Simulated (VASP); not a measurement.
**A VASP 6.6.1 single-point calculation on Na2S**

INCAR

```
LWAVE = .FALSE.
SIGMA = 0.02
NBANDS = 17
LCHARG = .FALSE.
LREAL = .FALSE.
ENCUT = 80
EDIFF = 1E-7
GGA = PE
IBRION = -1
ISMEAR = -1
NELM = 66
NSW = 0
ISIF = 2
PREC = Accurate
LASPH = .TRUE.
```

KPOINTS

```
KPOINTS created by Atomic Simulation Environment
0
Gamma
8 8 8
0 0 0
```

POSCAR

```
S  Na
 1.0000000000000000
     0.1085144150000000    3.3639468658000000    3.3639468658000000
     3.3639468658000000    0.1085144150000000    3.3639468658000000
     3.3639468658000000    3.3639468658000000    0.1085144150000000
 S   Na
   1   2
Cartesian
 -0.0000000000000000  0.0000000000000000  0.0000000000000000
  1.7011955423382614  1.7011955423382614  1.7011955423382614
  5.1352126042617385  5.1352126042617385  5.1352126042617385
```

The recommended PBE PAW datasets give the neutral cell 20 valence electrons.

Command

```
mpirun -np 1 vasp_std
```

Task: Predict the outcome of this run.

Result: It converged. Results: gap between bands v and c on the k mesh -0.02 eV (bands overlap: a metal); least direct gap on the k mesh 0.00 eV; pressure -1776.0 GPa; largest force 0.91 eV/Å. Band v is the last that the valence electrons fill when counted band by band, and c is the next.

OSZICAR

```
N       E                     dE             d eps       ncg     rms          rms(c)
DAV:   1     0.191799132150E+03    0.19180E+03   -0.31909E+03  3032   0.214E+02
DAV:   2     0.172178721758E+03   -0.19620E+02   -0.19188E+02  2809   0.673E+01
DAV:   3     0.172023195345E+03   -0.15553E+00   -0.15526E+00  2561   0.517E+00
DAV:   4     0.172022968476E+03   -0.22687E-03   -0.22685E-03  2792   0.212E-01
DAV:   5     0.172022968004E+03   -0.47267E-06   -0.47246E-06  2566   0.840E-03    0.931E+01
DAV:   6     0.275123805804E+03    0.10310E+03   -0.90659E+01  2308   0.760E+01    0.483E+01
DAV:   7     0.299212470926E+03    0.24089E+02   -0.24162E+01  2324   0.375E+01    0.920E+00
DAV:   8     0.299667043884E+03    0.45457E+00   -0.78078E-01  2472   0.466E+00    0.253E+00
DAV:   9     0.299728539331E+03    0.61495E-01   -0.16536E-01  2403   0.193E+00    0.934E-01
DAV:  10     0.299727108263E+03   -0.14311E-02   -0.56080E-03  2471   0.407E-01    0.647E-01
DAV:  11     0.299733887924E+03    0.67797E-02   -0.11679E-02  2370   0.571E-01    0.565E-02
DAV:  12     0.299733860326E+03   -0.27598E-04   -0.18141E-04  2438   0.731E-02    0.923E-02
DAV:  13     0.299733860415E+03    0.88974E-07   -0.14323E-05  2394   0.163E-02    0.128E-02
DAV:  14     0.299733860888E+03    0.47304E-06   -0.11265E-06  2497   0.594E-03    0.821E-03
DAV:  15     0.299733860720E+03   -0.16882E-06   -0.19190E-07  2310   0.241E-03    0.315E-03
DAV:  16     0.299733860731E+03    0.11089E-07   -0.26978E-08  1232   0.981E-04
   1 F= 0.29973386E+03 E0= 0.29973399E+03  d E =-.255244E-03
```

Standard output (part)

```
POSCAR found type information on POSCAR S Na
 POSCAR found :  2 types and       3 ions
 LDA part: xc-table for (Slater+PW92), standard interpolation
 POSCAR, INCAR and KPOINTS ok, starting setup
 WAVECAR not read
 entering main loop
```

These settings aren't sound, so the numbers aren't properties of the crystal.

The fault: cutoff far too low.

On sound settings PBE gives a gap of 2.32 eV on its mesh and a pressure of -0.5 GPa for the intended cell. This run's energy (σ→0) differs from it by 103232 meV an atom.

The VASP run behind this (3 atoms in its input) took 4.3 s of wall time on one MPI rank of Intel Xeon Platinum 8488C. The host was shared with other jobs.
